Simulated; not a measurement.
# TiSe (NiAs type): how the settings move a single-point run

How sensitive is a single-point run of TiSe (NiAs type) to its settings? A reference run comes first, then four runs with altered input.

Program: an electronic-structure code. Level of theory: reference: DFT PBE, scalar-relativistic, plane waves, PAW. These are calculated values, not measurements.

4 further runs of the same task are left out: 4 that didn't finish. Runs told in other sessions of the task aren't counted.

## (1) Starting point

It takes space group P6_3/mmc (No. 194, hexagonal). The conventional cell has a = 3.416 Å, b = 3.416 Å, c = 6.823 Å, α = 90.00°, β = 90.00°, γ = 120.00°. Ti (site symmetry -3m) has 6 Se at 2.61 Å in its first shell of neighbours. Se (site symmetry -6m2) has 6 Ti at 2.61 Å in its first shell of neighbours.

As a file:

```
Ti Se
1.0
     3.41589    0.00000    0.00000
    -1.70795    2.95825    0.00000
     0.00000    0.00000    6.82258
Ti Se
2 2
Direct
  0.00000 0.00000 0.00000
  0.00000 0.00000 0.50000
  0.33333 0.66667 0.25000
  0.66667 0.33333 0.75000
```

## (2) Reference

File input.yaml:

```yaml
crystal:
  lattice:
    - [3.4158915767, 0.0, 0.0]
    - [-1.7079457883, 2.958248882, 0.0]
    - [0.0, 0.0, 6.8225809747]
  atoms:
    - { symbol: Ti, position: [0.0, 0.0, 0.0], spin: 0.05 }
    - { symbol: Ti, position: [0.0, 0.0, 0.5], spin: 0.05 }
    - { symbol: Se, position: [0.3333333333, 0.6666666667, 0.25] }
    - { symbol: Se, position: [0.6666666667, 0.3333333333, 0.75] }
basis:
  ecutwfc: 420
  ecutrho_ratio: 4
kpoints:
  mp_grid: { grid: [12, 12, 6] }
  band_path:
    path:
      - [[0.0, 0.0, 0.0], [0.5, 0.0, 0.0], [0.33333333, 0.33333333, 0.0], [0.0, 0.0, 0.0], [0.0, 0.0, 0.5], [0.5, 0.0, 0.5], [0.33333333, 0.33333333, 0.5], [0.0, 0.0, 0.5]]
      - [[0.5, 0.0, 0.5], [0.5, 0.0, 0.0]]
      - [[0.33333333, 0.33333333, 0.5], [0.33333333, 0.33333333, 0.0]]
    npoints: 14
hamiltonian:
  xc: pbe
scf:
  occupations: { method: gaussian, width: 0.05 }
  lower_state_search: "off"
  n_extra_bands: 17
output:
  forces: true
  stress: true
  eigenvalues: true
  populations: true
  dos: { projected: true, de: 0.02, nscf_kmesh: { grid: [18, 18, 9] } }
  bader: true
  write_density: true
  write_potential: true
  elf: true
  volumetric_format: npy
magnetization:
  spin_polarized: true
checkpoint:
  read: start.run
  write: ck
  compress: false
  write_wavefunctions: false
  write_every: 100000
```

Launch:

```
$ dft run input.yaml --threads 2 --pin off --max-ram 2662MiB --backend cpu --events-out ev --progress --plain --runs-dir out
```

From the output:

```text
[...]
Basis set: ecut = 420 eV, 1355 PW (Γ), exchange–correlation on 48×48×96 points (8 copies of the dense FFT grid, shifted against one another)
[...]
Magnetic group: BNS 194.263 (UNI 1493), of the structure as read, at distance tolerance 4.1e-5 Å
k-points: 76 of 864
[...]
SCF iter   1: F=—  HF=-15941.873536 eV  |F-HF|=—  |Δ(HF+E_count)|=         —  Δρ=8.04e-8 (↑7.90e-8 ↓8.04e-8)  dr2=8.50e-12  dr2_m=1.45e-14  M=-0.000 μB ∫|m|=0.000 μB  β_m=0.30  ethr=1.98e-8  ⟨swp⟩=2.9  Hψ=42609  notcnv=0
[...]
preconditioner: auto → Kerker (q_TF=auto, 2.635 Å⁻¹)  [metal: Δε(μ)=0.008 eV  Ē_g=11.051 eV  σ=0.050 eV  W_gap=0.09  n_scr=22 (ndim 8)  ℏωp=20.0 eV  f_vac=0.000  D(μ)=3.03/eV (n_scr^D=36)]
[...]
SCF iter   2: F=-15941.873536 eV  HF=-15941.873536 eV  |F-HF|=2.91e-11  |Δ(HF+E_count)|=   4.37e-9  Δρ=3.56e-8 (↑3.56e-8 ↓3.21e-8)  dr2=2.95e-12  dr2_m=1.21e-14  M=-0.000 μB ∫|m|=0.000 μB  ethr=1.00e-12  ⟨swp⟩=8.9  Hψ=34503  notcnv=0
[...]
SCF converged after 2 iterations
Magnetization: -0.0000 μB (28.0000 up, 28.0000 down)
[...]
Free energy (F): -15941.873536 eV
[...]
E sigma→0 (E₀):  -15941.871645 eV
[...]
Fermi energy:    14.403679 eV
[...]
  P = ⅓ Tr σ = 0.0002 GPa (0.002 kbar)
[...]
```

It took 42 s on 2 threads of Arm Neoverse V2, shared host; peak memory 0.83 GiB.

## (3) Variant: ecutwfc 51.4 Ry, lower_state_search left out

File input.yaml:

```yaml
crystal:
  lattice:
    - [3.415891576703, -2.886757344708e-11, 0.0]
    - [-1.707945788326, 2.958248882012, 0.0]
    - [0.0, 0.0, 6.8225809747]
  atoms:
    - { symbol: Ti, position: [0.0, 0.0, 0.0], spin: 2.0 }
    - { symbol: Ti, position: [0.0, 0.0, 0.5], spin: 2.0 }
    - { symbol: Se, position: [0.3333333333333, 0.6666666666667, 0.25] }
    - { symbol: Se, position: [0.6666666666667, 0.3333333333333, 0.75] }
basis:
  ecutwfc: "51.4 Ry"
  ecutrho_ratio: 4
kpoints:
  mp_grid: { grid: [12, 12, 6] }
hamiltonian:
  xc: pbe
scf:
  occupations: { method: gaussian, width: 0.05 }
output:
  forces: true
  stress: true
  write_density: true
  write_potential: true
  elf: true
  volumetric_format: npy
magnetization:
  spin_polarized: true
```

Launch:

```
$ dft run input.yaml --threads 2 --pin off --max-ram 2662MiB --backend cpu --events-out ev --progress --plain --runs-dir out
```

Log (excerpt; [...] marks lines left out):

```text
Warning: RAYON_NUM_THREADS=2 ignored (pool sized by the plan → 2); use --threads N
[...]
Pseudopotentials: kind: paw
Pseudopotential: Ti, paw, valence charge 12, recommended cutoff 420 eV (normal), Ti.paw
Pseudopotential: Se, paw, valence charge 16, recommended cutoff 420 eV (normal), Se.paw
Functional definition: PBE
[...]
Crystal: 4 atoms, lattice volume = 68.943 Å³
Basis set: ecut = 699.3326265218916 eV, 2927 PW (Γ), exchange–correlation on 60×60×120 points (8 copies of the dense FFT grid, shifted against one another)
Bands: 36, of which v1, the nominal top of the filled ones, is band 28 counted from 1 (27 counted from 0)
Symmetry: 24 space group operations
Space group: P63/mmc (ITA 194), of the structure as read, at distance tolerance 4.1e-5 Å
Magnetic group: BNS 194.263 (UNI 1493), of the structure as read, at distance tolerance 4.1e-5 Å
k-points: 76 of 864
[...]
Starting moments: Σ|m| = 4 μB on 2 of 4 sites
[...]
SCF iter   1: F=—  HF=-15942.101627 eV  |F-HF|=—  |Δ(HF+E_count)|=         —  Δρ=9.12e-2 (↑4.54e-2 ↓9.12e-2)  dr2=5.20e0  dr2_m=2.50e0  M=0.572 μB ∫|m|=0.854 μB  β_m=0.30  ethr=3.10e-3  ⟨swp⟩=5.5  Hψ=17786  notcnv=0
[...]
spin=Collinear: Kerker preconditioning applied to the charge; magnetization (m = ρ↑ − ρ↓) channel mixes plain (no charge-response kernel on spin).
[...]
SCF iter  12: F=-15941.878184 eV  HF=-15941.878184 eV  |F-HF|=6.51e-10  |Δ(HF+E_count)|=  3.49e-10  Δρ=4.71e-7 (↑4.71e-7 ↓4.39e-7)  dr2=7.08e-10  dr2_m=7.79e-13  M=0.000 μB ∫|m|=0.000 μB  ethr=1.38e-11  ⟨swp⟩=9.2  Hψ=30447  notcnv=0
[...]
WARN: the starting moments were not kept: the SCF closed with an absolute magnetisation of 3.9e-6 μB, where they sum to 4 μB in size (2 sites). That is at most 0.1 of that sum. Measured as dr2_m measures the in/out step, that magnetisation stands 2.3e-12 eV from none, at or under the [...]
SCF converged after 12 iterations
Magnetization: 0.0000 μB (28.0000 up, 28.0000 down)
Absolute magnetization: 0.0000 μB (∫|ρ↑−ρ↓|, with the PAW one-centre terms)
Spin contamination: 0.0000 ħ² per cell (⟨S²⟩ above its minimum at these occupations)
Per-site moments (μB) at R_I (Å): [(1.258163759543318e-6, 1.075562732442556), (1.258163759542671e-6, 1.075562732442556), (-2.386378008879581e-7, 1.075562732442556), (-2.386378008283776e-7, 1.075562732442556)]
Free energy (F): -15941.878184 eV
[...]
E sigma→0 (E₀):  -15941.876292 eV
Entropy (-TS):   -0.003783 eV (-0.946 meV/atom)
Fermi energy:    14.403138 eV
[...]
--- Forces (eV/Å), atoms counted from 1 ---
  atom   1  Ti    -0.00000000    -0.00000000     0.00000000
  atom   2  Ti    -0.00000000     0.00000000     0.00000000
  atom   3  Se     0.00000000    -0.00000000     0.00000000
  atom   4  Se     0.00000000     0.00000000     0.00000000
[...]
--- Stress (GPa, compression-positive) ---
       -0.014252      -0.000000       0.000000
        0.000000      -0.014252       0.000000
        0.000000       0.000000      -0.020559
  P = ⅓ Tr σ = -0.0164 GPa (-0.164 kbar)
--- Band table (eV; the first three rows and the last of 152) ---
[...]
```

Run time: 30 s. Hardware: 2 threads of Arm Neoverse V2, shared host; peak memory 0.79 GiB.

Changing the cutoff and search for lower states moves the energy by -1.2 meV/atom.

## (4) Changing settings: occupations.method tetrahedron_uncorrected, width left out, lower_state_search left out

File input.yaml:

```yaml
crystal:
  lattice:
    - [3.415891576703, -2.886757344708e-11, 0.0]
    - [-1.707945788326, 2.958248882012, 0.0]
    - [0.0, 0.0, 6.8225809747]
  atoms:
    - { symbol: Ti, position: [0.0, 0.0, 0.0], spin: 2.0 }
    - { symbol: Ti, position: [0.0, 0.0, 0.5], spin: 2.0 }
    - { symbol: Se, position: [0.3333333333333, 0.6666666666667, 0.25] }
    - { symbol: Se, position: [0.6666666666667, 0.3333333333333, 0.75] }
basis:
  ecutwfc: 420
  ecutrho_ratio: 4
kpoints:
  mp_grid: { grid: [12, 12, 6] }
hamiltonian:
  xc: pbe
scf:
  occupations: { method: tetrahedron_uncorrected }
output:
  forces: true
  stress: true
magnetization:
  spin_polarized: true
```

Launch:

```
$ dft run input.yaml --threads 2 --pin off --max-ram 2662MiB --backend cpu --events-out ev --progress --plain --runs-dir out
```

Log (excerpt; [...] marks lines left out):

```text
Warning: RAYON_NUM_THREADS=2 ignored (pool sized by the plan → 2); use --threads N
[...]
[... 4 set-up lines as earlier in the session ...]
[...]
Crystal: 4 atoms, lattice volume = 68.943 Å³
Basis set: ecut = 420 eV, 1355 PW (Γ), exchange–correlation on 48×48×96 points (8 copies of the dense FFT grid, shifted against one another)
Bands: 36, of which v1, the nominal top of the filled ones, is band 28 counted from 1 (27 counted from 0)
[... 2 set-up lines as earlier in the session ...]
Magnetic group: BNS 194.263 (UNI 1493), of the structure as read, at distance tolerance 4.1e-5 Å
k-points: 76 of 864
[...]
Starting moments: Σ|m| = 4 μB on 2 of 4 sites
[...]
WARN: the starting moments were not kept: the SCF closed with an absolute magnetisation of 1.0e-5 μB, where they sum to 4 μB in size (2 sites). That is at most 0.1 of that sum. Measured as dr2_m measures the in/out step, that magnetisation stands 2.0e-11 eV from none, at or under the [...]
SCF converged after 18 iterations
Magnetization: 0.0000 μB (28.0000 up, 28.0000 down)
Absolute magnetization: 0.0000 μB (∫|ρ↑−ρ↓|, with the PAW one-centre terms)
Spin contamination: 0.0000 ħ² per cell (⟨S²⟩ above its minimum at these occupations)
Per-site moments (μB) at R_I (Å): [(3.7015515138970854e-6, 1.075562732442556), (3.7015515139401172e-6, 1.075562732442556), (-8.216028582912884e-7, 1.075562732442556), (-8.216028583001586e-7, 1.075562732442556)]
Free energy (F): -15941.862512 eV
[...]
E sigma→0 (E₀):  -15941.862512 eV
Entropy (-TS):   -0.000705 eV (-0.176 meV/atom)
Fermi energy:    14.405746 eV
[...]
--- Forces (eV/Å), atoms counted from 1 ---
  atom   1  Ti     0.00000000     0.00000000     0.00000000
  atom   2  Ti     0.00000000     0.00000000    -0.00000000
  atom   3  Se    -0.00000000    -0.00000000     0.00000000
  atom   4  Se     0.00000000     0.00000000     0.00000000
[...]
--- Stress (GPa, compression-positive) ---
       -0.029183       0.000000       0.000000
        0.000000      -0.029183       0.000000
        0.000000       0.000000       0.135038
  P = ⅓ Tr σ = 0.0256 GPa (0.256 kbar)
--- Band table (eV; the first three rows and the last of 152) ---
[...]
```

Wall time 16 s (2 threads of Arm Neoverse V2, shared host); peak memory 0.55 GiB.

Changing the smearing and search for lower states moves the energy by +2.3 meV/atom (σ→0 values).

## (5) Changing settings: xc_grid 3, lower_state_search light

File input.yaml:

```yaml
crystal:
  lattice:
    - [3.415891576703, -2.886757344708e-11, 0.0]
    - [-1.707945788326, 2.958248882012, 0.0]
    - [0.0, 0.0, 6.8225809747]
  atoms:
    - { symbol: Ti, position: [0.0, 0.0, 0.0], spin: 2.0 }
    - { symbol: Ti, position: [0.0, 0.0, 0.5], spin: 2.0 }
    - { symbol: Se, position: [0.3333333333333, 0.6666666666667, 0.25] }
    - { symbol: Se, position: [0.6666666666667, 0.3333333333333, 0.75] }
basis:
  ecutwfc: 420
  ecutrho_ratio: 4
  xc_grid: 3
kpoints:
  mp_grid: { grid: [12, 12, 6] }
hamiltonian:
  xc: pbe
scf:
  occupations: { method: gaussian, width: 0.05 }
  lower_state_search: light
output:
  forces: true
  stress: true
  write_density: true
  write_potential: true
  elf: true
  volumetric_format: npy
magnetization:
  spin_polarized: true
```

Launch:

```
$ dft run input.yaml --threads 2 --pin off --max-ram 2662MiB --backend cpu --events-out ev --progress --plain --runs-dir out
```

Log (excerpt; [...] marks lines left out):

```text
Warning: RAYON_NUM_THREADS=2 ignored (pool sized by the plan → 2); use --threads N
[...]
[... 4 set-up lines as earlier in the session ...]
[...]
Crystal: 4 atoms, lattice volume = 68.943 Å³
Basis set: ecut = 420 eV, 1355 PW (Γ), exchange–correlation on 72×72×144 points (27 copies of the dense FFT grid, shifted against one another)
Bands: 36, of which v1, the nominal top of the filled ones, is band 28 counted from 1 (27 counted from 0)
[... 2 set-up lines as earlier in the session ...]
Magnetic group: BNS 194.263 (UNI 1493), of the structure as read, at distance tolerance 4.1e-5 Å
k-points: 76 of 864
[...]
Starting moments: Σ|m| = 4 μB on 2 of 4 sites
[...]
WARN: the starting moments were not kept: the SCF closed with an absolute magnetisation of 2.7e-6 μB, where they sum to 4 μB in size (2 sites). That is at most 0.1 of that sum. Measured as dr2_m measures the in/out step, that magnetisation stands 1.0e-12 eV from none, at or under the [...]
SCF converged after 12 iterations
Magnetization: 0.0000 μB (28.0000 up, 28.0000 down)
Absolute magnetization: 0.0000 μB (∫|ρ↑−ρ↓|, with the PAW one-centre terms)
Spin contamination: 0.0000 ħ² per cell (⟨S²⟩ above its minimum at these occupations)
Per-site moments (μB) at R_I (Å): [(8.256105128249352e-7, 1.075562732442556), (8.256105128945692e-7, 1.075562732442556), (-1.8303065367798738e-7, 1.075562732442556), (-1.8303065390843863e-7, 1.075562732442556)]
Free energy (F): -15941.873538 eV
[...]
E sigma→0 (E₀):  -15941.871647 eV
Entropy (-TS):   -0.003783 eV (-0.946 meV/atom)
Fermi energy:    14.403688 eV
[...]
--- Forces (eV/Å), atoms counted from 1 ---
  atom   1  Ti     0.00000000    -0.00000000     0.00000000
  atom   2  Ti     0.00000000    -0.00000000     0.00000000
  atom   3  Se     0.00000000    -0.00000000     0.00000000
  atom   4  Se    -0.00000000     0.00000000     0.00000000
[...]
--- Stress (GPa, compression-positive) ---
        0.000025       0.000000       0.000000
        0.000000       0.000025       0.000000
        0.000000       0.000000       0.000323
  P = ⅓ Tr σ = 0.0001 GPa (0.001 kbar)
--- Band table (eV; the first three rows and the last of 152) ---
[...]
```

Wall time 14 s (2 threads of Arm Neoverse V2, shared host); peak memory 0.57 GiB.

Changing the numerical grids and search for lower states hardly moves the energy: 0.0 meV/atom.

## (6) Variant: xc revpbe, lower_state_search left out

File input.yaml:

```yaml
crystal:
  lattice:
    - [3.415891576703, -2.886757344708e-11, 0.0]
    - [-1.707945788326, 2.958248882012, 0.0]
    - [0.0, 0.0, 6.8225809747]
  atoms:
    - { symbol: Ti, position: [0.0, 0.0, 0.0], spin: 2.0 }
    - { symbol: Ti, position: [0.0, 0.0, 0.5], spin: 2.0 }
    - { symbol: Se, position: [0.3333333333333, 0.6666666666667, 0.25] }
    - { symbol: Se, position: [0.6666666666667, 0.3333333333333, 0.75] }
basis:
  ecutwfc: 420
  ecutrho_ratio: 4
kpoints:
  mp_grid: { grid: [12, 12, 6] }
hamiltonian:
  xc: revpbe
scf:
  occupations: { method: gaussian, width: 0.05 }
output:
  forces: true
  stress: true
  write_density: true
  write_potential: true
  elf: true
  volumetric_format: npy
magnetization:
  spin_polarized: true
```

Launch:

```
$ dft run input.yaml --threads 2 --pin off --max-ram 2662MiB --backend cpu --events-out ev --progress --plain --runs-dir out
```

Log (excerpt; [...] marks lines left out):

```text
Warning: RAYON_NUM_THREADS=2 ignored (pool sized by the plan → 2); use --threads N
[...]
[... 3 set-up lines as earlier in the session ...]
Functional definition: revPBE
[...]
Crystal: 4 atoms, lattice volume = 68.943 Å³
Basis set: ecut = 420 eV, 1355 PW (Γ), exchange–correlation on 48×48×96 points (8 copies of the dense FFT grid, shifted against one another)
Bands: 36, of which v1, the nominal top of the filled ones, is band 28 counted from 1 (27 counted from 0)
[... 2 set-up lines as earlier in the session ...]
Magnetic group: BNS 194.263 (UNI 1493), of the structure as read, at distance tolerance 4.1e-5 Å
k-points: 76 of 864
[...]
Starting moments: Σ|m| = 4 μB on 2 of 4 sites
[...]
WARN: the starting moments were not kept: the SCF closed with an absolute magnetisation of 5.6e-6 μB, where they sum to 4 μB in size (2 sites). That is at most 0.1 of that sum. Measured as dr2_m measures the in/out step, that magnetisation stands 6.6e-12 eV from none, at or under the [...]
SCF converged after 12 iterations
Magnetization: -0.0000 μB (28.0000 up, 28.0000 down)
Absolute magnetization: 0.0000 μB (∫|ρ↑−ρ↓|, with the PAW one-centre terms)
Spin contamination: 0.0000 ħ² per cell (⟨S²⟩ above its minimum at these occupations)
Per-site moments (μB) at R_I (Å): [(-2.0153641823489014e-6, 1.075562732442556), (-2.0153641824037447e-6, 1.075562732442556), (1.1703818145527285e-7, 1.075562732442556), (1.1703818141829497e-7, 1.075562732442556)]
Free energy (F): -15956.517946 eV
[...]
E sigma→0 (E₀):  -15956.516058 eV
Entropy (-TS):   -0.003775 eV (-0.944 meV/atom)
Fermi energy:    14.489681 eV
[...]
--- Forces (eV/Å), atoms counted from 1 ---
  atom   1  Ti    -0.00000000     0.00000000    -0.00000000
  atom   2  Ti     0.00000000     0.00000000     0.00000000
  atom   3  Se     0.00000000    -0.00000000     0.00000000
  atom   4  Se    -0.00000000     0.00000000     0.00000000
[...]
--- Stress (GPa, compression-positive) ---
        1.989695       0.000000       0.000000
       -0.000000       1.989695       0.000000
        0.000000       0.000000       2.301758
  P = ⅓ Tr σ = 2.0937 GPa (20.937 kbar)
--- Band table (eV; the first three rows and the last of 152) ---
[...]
```

It took 14 s on 2 threads of Arm Neoverse V2, shared host; peak memory 0.55 GiB.

A change of functional puts the total energy on another scale; the pressure goes from 0.0 to 2.1 GPa. The search for lower states changed too.

## (7) All runs together

```csv
run,ending,energy change,pressure (GPa),gap (eV),force (eV/Å),cycles,time
reference,converged,0,0.0,0.00,0.00,-,42 s
"1: ecutwfc 51.4 Ry, lower_state_search left out",converged,-1.2 meV/atom,0.0,0.00,0.00,12,30 s
"2: occupations.method tetrahedron_uncorrected, width left out, lower_state_search left out",converged,+2.3 meV/atom (σ→0),0.0,0.00,0.00,18,16 s
"3: xc_grid 3, lower_state_search light",converged,0.0 meV/atom,0.0,0.00,0.00,12,14 s
"4: xc revpbe, lower_state_search left out",converged,not comparable,2.1,0.00,0.00,12,14 s
```

Times don't compare one to one where runs were asked for different outputs or read a saved state (see the inputs); cycles may leave out searches for a lower state.

Residual by cycle in the longest SCF loop of each run; runs are numbered as in the table. The quantity is the density residual dr2, in eV.

```csv
cycle,reference,run 1,run 2,run 3,run 4
1,8.5e-12,5.2,16.4,5.18,5.26
3,-,0.0744,0.426,0.0757,0.074
4,-,0.0171,0.106,0.0174,0.0182
6,-,6.9e-4,0.0209,6.8e-4,7.6e-4
7,-,7.2e-5,0.00107,7.1e-5,6.2e-5
9,-,2.6e-8,4.4e-4,2.5e-8,2.9e-8
10,-,3.9e-8,3.2e-4,3.6e-8,2.4e-8
12,-,7.1e-10,1.9e-5,4.3e-10,6.8e-11
13,-,-,5.3e-5,-,-
15,-,-,1.0e-7,-,-
16,-,-,2.2e-8,-,-
18,-,-,3.7e-10,-,-
```

What this shows: The pressure spans 0.0 to 2.1 GPa over the reference and the converged variants.
